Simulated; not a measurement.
Method: DFT PBE, scalar-relativistic, plane waves, PAW, and for the lanthanide a 4f-in-core norm-conserving potential. All cells share a 690 eV cutoff and Γ-centred k meshes spaced at most about 0.3 Å⁻¹ (about 0.25 or finer for metals, 2π included). No spin polarisation.

Energies over the elements count from the elements' standard structures at the same level, with no fitted energy shifts.

These are static total energies at zero pressure. Only the structures computed here compete, so a lower one can exist. An odd number of valence electrons (the lanthanide is held trivalent, its 4f shell in the core) allows no gap without spin; another valence of the lanthanide, a larger cell or a magnetic state could open one. The reference form of S is held partly by dispersion forces, which this level lacks.

A search for TmZnS3 gave 5 distinct relaxed structures. Coordination counts S atoms around Tm and Zn (those within 1.25 times the shortest such distance or 1.15 times the sum of covalent radii, 1.27 where that leaves under three; the shortest distance is added where it exceeds 1.18 times the sum of covalent radii). Cells relaxed within their symmetry can be saddle points.

**Question.** Which structure of TmZnS3 came out lowest?

**Answer.** The one with space group P4/mmm (No. 123), reached from: CsEuCl3 type (P4mm), changed on relaxing. It has a = 5.203 Å, c = 5.252 Å, 28.4 Å³/atom, no gap on the mesh. Tm has 6 S at 2.60–2.63 Å; around Zn lie 4 S at 2.60 Å; around S on a site of symmetry 4/mmm lie 2 Tm at 2.63 Å; S on a site of symmetry mmm has 2 Tm at 2.60 Å and 2 Zn at 2.60 Å. Its energy over the elements is −0.73 eV/atom. A negative formation energy is needed for stability but isn't enough: competing phases decide. An observed structure of this formula, if there is one, may be missing.

```
Tm Zn S
1.0
     5.20332    0.00000    0.00000
     0.00000    5.20332    0.00000
     0.00000    0.00000    5.25202
Tm Zn S
1 1 3
Direct
  0.50000 0.50000 0.00000
  0.00000 0.00000 0.00000
  0.50000 0.50000 0.50000
  0.00000 0.50000 0.00000
  0.50000 0.00000 0.00000
```

**Question.** How much higher is the P6/mmm structure with 30.4 Å³/atom and coordination Tm 6, Zn 12 from 4.1 Å (reached from: random cell)?

**Answer.** 0.44 eV/atom. It has no gap on its mesh.

**Question.** How much higher is the Pm-3m structure with 27.5 Å³/atom and coordination Tm 6, Zn 12 from 3.6 Å (reached from: Cr3IrN type (P4/mmm), changed on relaxing)?

**Answer.** 0.48 eV/atom. It has the cubic perovskite type. It has no gap on its mesh.

Some types were kept out of the candidates beforehand, so the set may lack a known form.

The lanthanide is trivalent by construction, without f bands, f moments or other valences. The reference runs of the other elements, and any phases without the lanthanide, used 420 eV, which shifts energies against them by under 10 meV/atom. The lanthanide's reference is the lowest of its hcp, dhcp and fcc cells.
